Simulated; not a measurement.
Here is a calculation.

The input input:

```
crystal:
  lattice:
    - [3.1038, 0.0, 0.0]
    - [-1.5519, 2.68797, 0.0]
    - [0.0, 0.0, 5.40108]
  atoms:
    - { symbol: Zr, position: [0.0, 0.0, 0.0] }
    - { symbol: As, position: [0.0, 0.0, 0.5] }
hamiltonian:
  xc: r2scan50
  pseudopotentials: { kind: paw }
kpoints:
  mp_grid: { grid: [5, 5, 3] }
scf:
  occupations: { method: fermi_dirac, width: 0.05 }
output:
  forces: true
  stress: true
  eigenvalues: true
```

(1) Estimate the pressure.

(2) Estimate the band gap on the k mesh.

Results:

(1) -0.1 GPa.

(2) none (metal or under the smearing width).

Caveat: the k mesh is coarse (spacing up to 0.47 Å⁻¹), so the values aren't converged, least of all with exact exchange; the PAW data sets come from PBE, with cores solved anew for the run's functional, which leaves a small shift of forces and pressure; the thresholds are loose for stress.

The r2SCAN50 single point behind this (2 atoms in its input) needed 77 s (wall time) on one NVIDIA H100 GPU, with 2 threads of AMD EPYC 7R13 (Zen 3). The host was shared with other jobs. The program was a development build.
